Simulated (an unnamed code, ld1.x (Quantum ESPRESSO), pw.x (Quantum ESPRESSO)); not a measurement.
From atom to crystal: PAW potential for O

```json
{
  "Element": "O",
  "Generator": "ld1.x (Quantum ESPRESSO) 7.5",
  "Type": "PAW",
  "Functional": "LDA (PW92)",
  "Relativity": "scalar-relativistic",
  "Frozen core": "[He]",
  "Valence charge": "6",
  "Reference configuration": "2s2 2p4",
  "Partial waves": "2s (bound): rcut 0.50, rcutus 0.65 bohr; 2s channel at -1.2 Ry: rcut 0.50, rcutus 0.65 bohr; 2p (bound): rcut 1.30, rcutus 1.70 bohr; 2p channel at 0.15 Ry: rcut 1.30, rcutus 1.70 bohr; 3d channel at 0.05 Ry: rcut 1.35, rcutus 1.45 bohr",
  "Local potential": "all-electron potential smoothed inside 1.05 bohr (lloc = -1)",
  "Core correction": "Bessel-smoothed model core inside 0.60 bohr",
  "Augmentation charge": "BESSEL, radius 0.55 bohr"
}
```

Atomic tests: cutoffs needed: 80 Ry and 110 Ry (the cutoffs (Ry, on a coarse ladder) from which the occupation-weighted sum of valence levels, in a spherical-Bessel basis at the reference potential, stays within 10 and 1 mRy of its value at 400 Ry); ghost test: no extra level below or beside the all-electron valence levels (s, p, d, f tested) (spherical-Bessel basis up to 400 Ry, 20 bohr box); configuration tests: test run stopped at test 5 of 9 (negative rho).

Crystal test: fcc O in pw.x 7.5, no spin, 18³ k-points, Fermi–Dirac smearing 0.01 Ry, cutoffs 135/900 Ry. The reference is all-electron LAPW (unnamed code) with the same functional, mesh and smearing; V0 and B0 come from Birch–Murnaghan fits to the pressures at five volumes. Errors are pseudo minus all-electron; Δ is the rms difference of the E(V) curves that follow from these fits, minima aligned, over ±6 % about the mean V0. Mesh and smearing are coarse, so the numbers serve the comparison and aren't converged zero-temperature values; the lattice is a test structure that the element need not adopt. Spin polarisation is left out.

All-electron: a0 = 3.070 Å (V0 = 7.23 Å³/atom), B0 = 194.3 GPa.

Task: How far does the potential miss the all-electron equation of state?

Result: mean pressure error (GPa): +0.10; a0 (Å): 3.070; a0 error (%): +0.02; B0 error (%): -0.2; Δ (meV/atom): 0.2. Atomic configuration tests: test run stopped at test 5 of 9 (negative rho).

```tsv
V (Å³/atom)	P all-electron (GPa)	P pseudo (GPa)
6.852	11.85	11.96
7.033	5.78	5.89
7.213	0.50	0.60
7.393	-4.09	-3.99
7.574	-8.08	-7.98
```

Task: At the middle volume, how do free energy and pressure move when the wave cutoff is lowered (ecutrho held at 900 Ry)?

Result:

| cutoff (Ry) | shift of F (meV/atom) | shift of P (GPa) |
| --- | --- | --- |
| 61 | +563.9 | -40.18 |
| 81 | +98.7 | -11.96 |
| 108 | +2.8 | -0.76 |

Input at the middle volume:

```
&control
  calculation='scf', prefix='x', pseudo_dir='./', outdir='./tmp', tstress=.true., disk_io='none'
/
&system
  ibrav=0, nat=1, ntyp=1, ecutwfc=135, ecutrho=900, nbnd=10,
  occupations='smearing', smearing='fd', degauss=0.01
/
&electrons
  conv_thr=1e-09, mixing_beta=0.4, electron_maxstep=70
/
ATOMIC_SPECIES
O 1.0 O.UPF
CELL_PARAMETERS angstrom
  0.00000000 1.53354072 1.53354072
  1.53354072 0.00000000 1.53354072
  1.53354072 1.53354072 0.00000000
ATOMIC_POSITIONS crystal
O 0.0000 0.0000 0.0000
K_POINTS automatic
18 18 18 0 0 0
```

```bash
pw.x < O.scf.in > O.scf.out
```

Lines of the output:

```
Message from routine setup:
     using ibrav=0 with symmetry is DISCOURAGED, use correct ibrav instead
     lattice parameter (alat)  =       4.0984  a.u.
     unit-cell volume          =      48.6757 (a.u.)^3
     number of electrons       =         6.00
     number of Kohn-Sham states=           10
     kinetic-energy cutoff     =     135.0000  Ry
     charge density cutoff     =     900.0000  Ry
     scf convergence threshold =      1.0E-09
     Exchange-correlation= SLA  PW   NOGX NOGC
     number of k points=   195  Fermi-Dirac smearing, width (Ry)=  0.0100
     iteration #  1     ecut=   135.00 Ry     beta= 0.40
     total energy              =     -40.39570857 Ry
     estimated scf accuracy    <       0.00120806 Ry
     iteration #  2     ecut=   135.00 Ry     beta= 0.40
     total energy              =     -40.39570751 Ry
     estimated scf accuracy    <       0.00017537 Ry
     iteration #  3     ecut=   135.00 Ry     beta= 0.40
     total energy              =     -40.39571537 Ry
     estimated scf accuracy    <       0.00000955 Ry
     iteration #  4     ecut=   135.00 Ry     beta= 0.40
     total energy              =     -40.39571570 Ry
     estimated scf accuracy    <       0.00000001 Ry
     iteration #  5     ecut=   135.00 Ry     beta= 0.40
     total energy              =     -40.39571570 Ry
     estimated scf accuracy    <          1.8E-09 Ry
     iteration #  6     ecut=   135.00 Ry     beta= 0.40
     the Fermi energy is     5.7043 ev
!    total energy              =     -40.39571570 Ry
     estimated scf accuracy    <          2.6E-11 Ry
     smearing contrib. (-TS)   =      -0.00470655 Ry
     The total energy is F=E-TS. E is the sum of the following terms:
     one-electron contribution =      -0.55710695 Ry
     hartree contribution      =       6.94852837 Ry
     xc contribution           =      -8.57280201 Ry
     ewald contribution        =     -28.47767971 Ry
     one-center paw contrib.   =      -9.73194885 Ry
     convergence has been achieved in   6 iterations
          total   stress  (Ry/bohr**3)                   (kbar)     P=        6.05
     Message from routine punch:
     Nothing written, as per user request (disk_io='none')
```

The run at the middle volume (195 k-points, 6 iterations) took about 22 s on one core of a shared host (Neoverse-V1, 32 threads, 247 GiB, load 21).
